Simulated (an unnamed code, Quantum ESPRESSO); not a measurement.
# SrO(001): dielectric constant from slabs in a field, part 4 of 7

Wanted: electronic and ionic screening from finite-field slabs, the first being SrO(001), 5 layers.

Quantum ESPRESSO 7.5; plane-wave DFT, PBE, GBRV ultrasoft pseudopotentials; geometry by the unnamed code with PAW datasets.

So far. Step 6 (Potential by pp.x, 5 layers): The slope in the vacuum is 0.100 eV/Å for an applied 0.10 V/Å, as it should be. Step 7 (Clamped-ion dielectric constant from the field inside …): ε = 0.0999 / 0.0263 = 3.80.

### Step 8. Relaxing the ions, 5 layers: ions relaxed in a field of 0.0 V/Å

For the ionic share, the slab is first relaxed tightly without a field, by the same code.

n5.r0.in reads:

```
&control
  prefix = 'n5.r0'
  outdir = './out'
  pseudo_dir = './pseudo'
  nstep = 30
  forc_conv_thr = 5e-05
  calculation = 'relax'
  tefield = .true.
  dipfield = .true.
  etot_conv_thr = 1e-07
/
&system
  ibrav = 0
  nat = 10
  ntyp = 2
  ecutwfc = 40
  ecutrho = 200
  occupations = 'fixed'
  edir = 3
  emaxpos = 0.97
  eopreg = 0.04
  eamp = 0.0
/
&electrons
  conv_thr = 1e-10
  mixing_beta = 0.5
  electron_maxstep = 120
/
&ions
/
ATOMIC_SPECIES
  Sr  87.6200  sr_pbe_v1.uspp.F.UPF
  O   15.9990  o_pbe_v1.2.uspp.F.UPF
CELL_PARAMETERS angstrom
  3.67695526220000 0.00000000000000 0.00000000000000
  0.00000000000000 3.67695526220000 0.00000000000000
  0.00000000000000 0.00000000000000 26.40000000000000
ATOMIC_POSITIONS crystal
  Sr  0.000000000000 0.000000000000 0.304703409101
  O   0.500000000000 0.500000000000 0.306844455462
  Sr  0.500000000000 0.500000000000 0.401541621985
  O   -0.000000000000 0.000000000000 0.400680111226
  Sr  -0.000000000000 -0.000000000000 0.499999998144
  O   0.500000000000 0.500000000000 0.500000000552
  Sr  0.500000000000 0.500000000000 0.598458381692
  O   0.000000000000 0.000000000000 0.599319885494
  Sr  -0.000000000000 0.000000000000 0.695296590385
  O   0.500000000000 0.500000000000 0.693155545960
K_POINTS automatic
  6 6 1 0 0 0
```

Launch:

```
> OMP_NUM_THREADS=1 mpirun -n 8 pw.x -nk 2 -in n5.r0.in > n5.r0.out
```

Log:

```text
[banner, memory and clock lines left out]
Program PWSCF v.7.5 starts
[citation notice left out]

[...]
bravais-lattice index     =            0
     lattice parameter (alat)  =       6.9484  a.u.
     unit-cell volume          =    2408.6695 (a.u.)^3
     number of atoms/cell      =           10
     number of atomic types    =            2
     number of electrons       =        80.00
     number of Kohn-Sham states=           40
     kinetic-energy cutoff     =      40.0000  Ry
     charge density cutoff     =     200.0000  Ry
     scf convergence threshold =      1.0E-10
     mixing beta               =       0.5000
     number of iterations used =            8  plain     mixing
     energy convergence thresh.=      1.0E-07
     force convergence thresh. =      5.0E-05
     Exchange-correlation= SLA  PW   PBE  PBE
                           (   1   4   3   4   0   0   0)
     nstep                     =           30

[...]
PseudoPot. # 1 for Sr read from file:
     ./pseudo/sr_pbe_v1.uspp.F.UPF
     Pseudo is Ultrasoft + core correction, Zval = 10.0
     Generated by new atomic code, or converted to UPF format
     Using radial grid of  883 points,  6 beta functions with:
                l(1) =   0
                l(2) =   0
                l(3) =   1
                l(4) =   1
                l(5) =   2
                l(6) =   2
     Q(r) pseudized with  6 coefficients,  rinner =    1.400   1.400   1.400
                                                       1.400   1.400

     PseudoPot. # 2 for O  read from file:
     ./pseudo/o_pbe_v1.2.uspp.F.UPF
     Pseudo is Ultrasoft + core correction, Zval =  6.0
     Generated by new atomic code, or converted to UPF format
     Using radial grid of  737 points,  5 beta functions with:
                l(1) =   0
                l(2) =   0
                l(3) =   1
                l(4) =   1
                l(5) =   2
     Q(r) pseudized with  8 coefficients,  rinner =    0.900   0.900   0.900
                                                       0.900   0.900

     atomic species   valence    mass     pseudopotential
     Sr               10.00    87.62000     Sr( 1.00)
     O                 6.00    15.99900     O ( 1.00)

     No symmetry found

[...]
number of k points=    20
[...]
Dense  grid:   115121 G-vectors     FFT dimensions: (  32,  32, 225)

     Smooth grid:    82233 G-vectors     FFT dimensions: (  27,  27, 216)

     Check: negative core charge=   -0.000002

     Initial potential from superposition of free atoms

     starting charge      79.8317, renormalised to      80.0000

     negative rho (up, down):  3.110E-01 0.000E+00

     Adding external electric field

     Computed dipole along edir(3) :
        Dipole                0.0000 Ry au,          0.0000 Debye
        Dipole field          0.0000 Ry au,

        Potential amp.       -0.0000 Ry
        Total length         47.8932 bohr

     Starting wfcs are   85 randomized atomic wfcs

     Self-consistent Calculation

     iteration #  1     ecut=    40.00 Ry     beta= 0.50
     Davidson diagonalization with overlap
     ethr =  1.00E-02,  avg # of iterations =  1.0

     negative rho (up, down):  3.146E-01 0.000E+00

     Adding external electric field

     Computed dipole along edir(3) :
        Dipole                0.0009 Ry au,          0.0023 Debye
        Dipole field          0.0000 Ry au,

        Potential amp.       -0.0004 Ry
        Total length         47.8932 bohr

     total energy              =    -511.73108819 Ry
     estimated scf accuracy    <       4.45242475 Ry

     iteration #  2     ecut=    40.00 Ry     beta= 0.50
[...]
negative rho (up, down):  3.185E-01 0.000E+00

[...]
Dipole               -0.0011 Ry au,         -0.0027 Debye
[...]
total energy              =    -512.79104790 Ry
     estimated scf accuracy    <       3.69968026 Ry

     iteration #  3     ecut=    40.00 Ry     beta= 0.50
[...]
negative rho (up, down):  3.220E-01 0.000E+00

[...]
Dipole                0.0006 Ry au,          0.0015 Debye
[...]
total energy              =    -513.38339959 Ry
     estimated scf accuracy    <       0.07984816 Ry

     iteration #  4     ecut=    40.00 Ry     beta= 0.50
[...]
negative rho (up, down):  3.248E-01 0.000E+00

[...]
Dipole                0.0001 Ry au,          0.0003 Debye
[...]
total energy              =    -513.43688440 Ry
     estimated scf accuracy    <       0.14490412 Ry

     iteration #  5     ecut=    40.00 Ry     beta= 0.50
[...]
negative rho (up, down):  3.246E-01 0.000E+00

[...]
Dipole               -0.0000 Ry au,         -0.0001 Debye
[...]
total energy              =    -513.43633089 Ry
     estimated scf accuracy    <       0.03483791 Ry

     iteration #  6     ecut=    40.00 Ry     beta= 0.50
[...]
negative rho (up, down):  3.251E-01 0.000E+00

[...]
Dipole               -0.0000 Ry au,         -0.0000 Debye
[...]
total energy              =    -513.43798775 Ry
     estimated scf accuracy    <       0.00673225 Ry

[...]
iteration # 15     ecut=    40.00 Ry     beta= 0.50
[...]
negative rho (up, down):  3.254E-01 0.000E+00

[...]
Dipole                0.0000 Ry au,          0.0000 Debye
[...]
total energy              =    -513.43926961 Ry
     estimated scf accuracy    <          2.8E-09 Ry

     iteration # 16     ecut=    40.00 Ry     beta= 0.50
[...]
negative rho (up, down):  3.254E-01 0.000E+00

[...]
Dipole               -0.0000 Ry au,         -0.0000 Debye
[...]
total energy              =    -513.43926961 Ry
     estimated scf accuracy    <          2.2E-09 Ry

     iteration # 17     ecut=    40.00 Ry     beta= 0.50
[...]
negative rho (up, down):  3.254E-01 0.000E+00

[...]
Dipole                0.0000 Ry au,          0.0000 Debye
[...]
total energy              =    -513.43926961 Ry
     estimated scf accuracy    <          3.0E-10 Ry

     iteration # 18     ecut=    40.00 Ry     beta= 0.50
[...]
negative rho (up, down):  3.254E-01 0.000E+00

[...]
Dipole                0.0000 Ry au,          0.0000 Debye
[...]
End of self-consistent calculation

          k = 0.0000 0.0000 0.0000 ( 10189 PWs)   bands (ev):

   -30.8688 -30.8687 -30.6112 -30.3378 -30.3272 -13.8907 -13.8172 -13.6029
   -13.4479 -12.9291 -12.8898 -12.7040 -12.7040 -12.7007 -12.7007 -12.5490
   -12.5490 -12.5012 -12.2573 -12.2573 -12.2119 -12.2119 -12.0769 -11.8118
   -11.6096   0.7511   0.8063   1.2278   1.4199   1.7104   1.7104   1.7172
     1.7172   1.7207   1.7645   1.7645   2.0267   2.0267   2.0364   2.0364

          k = 0.0000 0.1667 0.0000 ( 10232 PWs)   bands (ev):

   -30.8583 -30.8583 -30.5986 -30.3282 -30.3203 -14.0738 -14.0176 -13.8543
   -13.7086 -13.5161 -13.0595 -12.7943 -12.6778 -12.6758 -12.5516 -12.5197
   -12.4441 -12.3243 -12.2392 -12.2032 -12.0782 -11.7920 -11.7563 -11.6032
   -11.4609   0.6358   0.6855   1.1367   1.1767   1.2975   1.3425   1.4681
     1.4733   1.4735   1.5159   1.5231   1.5820   1.7494   1.7723   1.7801

[...]
highest occupied level (ev):     2.0364

!    total energy              =    -513.43926961 Ry
     estimated scf accuracy    <          5.2E-12 Ry

     The total energy is the sum of the following terms:
     one-electron contribution =   -3822.59430648 Ry
     hartree contribution      =    1936.43512292 Ry
     xc contribution           =    -128.46252753 Ry
     ewald contribution        =    1501.18244148 Ry
     electric field correction =       0.00000000 Ry

     convergence has been achieved in  18 iterations

     negative rho (up, down):  3.254E-01 0.000E+00

     Forces acting on atoms (cartesian axes, Ry/au):

     atom    1 type  1   force =     0.00000001    0.00000001   -0.00009007
     atom    2 type  2   force =     0.00000000    0.00000000   -0.00017146
     atom    3 type  1   force =    -0.00000001    0.00000001    0.00002858
     atom    4 type  2   force =    -0.00000000    0.00000000    0.00003307
     atom    5 type  1   force =    -0.00000004   -0.00000003    0.00000008
     atom    6 type  2   force =     0.00000001   -0.00000001    0.00000002
     atom    7 type  1   force =     0.00000001   -0.00000000   -0.00002866
     atom    8 type  2   force =     0.00000000    0.00000001   -0.00003310
     atom    9 type  1   force =     0.00000001    0.00000001    0.00009014
     atom   10 type  2   force =     0.00000001   -0.00000000    0.00017140

     Total force =     0.000281     Total SCF correction =     0.000009

     BFGS Geometry Optimization
     Energy error            =      7.9E-08 Ry
     Gradient error          =      1.7E-04 Ry/Bohr

     number of scf cycles    =   1
     number of bfgs steps    =   0

     energy             new  =    -513.4392696079 Ry

     new trust radius        =       0.0001714580 bohr
     new conv_thr            =            1.0E-10 Ry

ATOMIC_POSITIONS (crystal)
Sr               0.0000000009        0.0000000008        0.3047016038
O                0.5000000004        0.5000000004        0.3068410187
Sr               0.4999999990        0.5000000015        0.4015421948
O               -0.0000000003        0.0000000004        0.4006807741
Sr              -0.0000000057       -0.0000000038        0.4999999998
O                0.5000000013        0.4999999989        0.5000000009
Sr               0.5000000019        0.5000000000        0.5984578072
O                0.0000000006        0.0000000010        0.5993192221
Sr               0.0000000007        0.0000000009        0.6952983971
O                0.5000000011        0.5000000000        0.6931589816

[...]
NEW-OLD atomic charge density approx. for the potential

     Check: negative core charge=   -0.000002

     negative rho (up, down):  3.254E-01 0.000E+00

     Adding external electric field

     Computed dipole along edir(3) :
        Dipole                0.0000 Ry au,          0.0000 Debye
        Dipole field          0.0000 Ry au,

        Potential amp.       -0.0000 Ry
        Total length         47.8932 bohr

[...]
!    total energy              =    -513.43926969 Ry
[...]
Total force =     0.000257     Total SCF correction =     0.000014
[...]
number of bfgs steps    =   1
[...]
energy             new  =    -513.4392696858 Ry
[...]
WARNING: bfgs curvature condition failed, Theta= 0.877
     new trust radius        =       0.0001886038 bohr
[...]
!    total energy              =    -513.43926976 Ry
[...]
Total force =     0.000235     Total SCF correction =     0.000001
[...]
number of bfgs steps    =   2
[...]
energy             new  =    -513.4392697628 Ry
[...]
new trust radius        =       0.0002829057 bohr
[...]
!    total energy              =    -513.43926986 Ry
[...]
Total force =     0.000205     Total SCF correction =     0.000003
[...]
number of bfgs steps    =   3
[...]
energy             new  =    -513.4392698635 Ry
[...]
new trust radius        =       0.0004243585 bohr
[...]
!    total energy              =    -513.43927000 Ry
[...]
Total force =     0.000169     Total SCF correction =     0.000004
[...]
number of bfgs steps    =   4
[...]
energy             new  =    -513.4392699955 Ry
[...]
new trust radius        =       0.0006365378 bohr
[...]
!    total energy              =    -513.43927028 Ry
[...]
Total force =     0.000167     Total SCF correction =     0.000002
[...]
number of bfgs steps    =   7
[...]
energy             new  =    -513.4392702780 Ry
[...]
new trust radius        =       0.0003704432 bohr
[...]
Self-consistent Calculation

     iteration #  1     ecut=    40.00 Ry     beta= 0.50
     Davidson diagonalization with overlap
     ethr =  1.00E-06,  avg # of iterations =  2.0

     Threshold (ethr) on eigenvalues was too large:
     Diagonalizing with lowered threshold

     Davidson diagonalization with overlap
     ethr =  6.00E-11,  avg # of iterations =  5.0

     negative rho (up, down):  3.255E-01 0.000E+00

     Adding external electric field

     Computed dipole along edir(3) :
        Dipole                0.0000 Ry au,          0.0000 Debye
        Dipole field          0.0000 Ry au,

        Potential amp.       -0.0000 Ry
        Total length         47.8932 bohr

     total energy              =    -513.43927033 Ry
     estimated scf accuracy    <       0.00000005 Ry

[...]
iteration #  6
```

Hardly anything moved in the relaxation; the energy changed by under 0.2 meV an atom.

Numbers from this step:

```
free energy                    : -6985.6972 eV
dipole along the normal        : 0 e·Å
valence top, on the run's zero : 2.037 eV
```

### Step 9. Potential by pp.x, 5 layers

n5.r0.pot.in reads:

```
&inputpp
  prefix = 'n5.r0'
  outdir = './out'
  filplot = 'n5.r0.pot.dat'
  plot_num = 11
/
```

Launch:

```
> OMP_NUM_THREADS=1 mpirun -n 8 pp.x -in n5.r0.pot.in > n5.r0.pot.out
```

This step gave:

- slope of the potential above: 3.35e-4 eV/Å
- upper vacuum line continued to the top atoms, over the valence top: 3.602 eV
- slope of the potential below: -2.53e-4 eV/Å
- lower vacuum line continued to the bottom atoms, over the valence top: 3.603 eV

(Part 4 of 7 ends here.)

[Logs are printed without paths, hosts, clocks, repeated set-up lines and the standing remarks that a program may print on its own settings, such as how far it seeks lower states.]

[Hosts, paths, dates, database ids (printed as entryN), source tags and the programs' standing remarks are cut or masked in the printed files.]

[Maps of the electrostatic potential energy from the unnamed code leave out the sawtooth potential of an applied field or a dipole correction, so their vacuum need not be flat; planar profiles and work functions include it.]
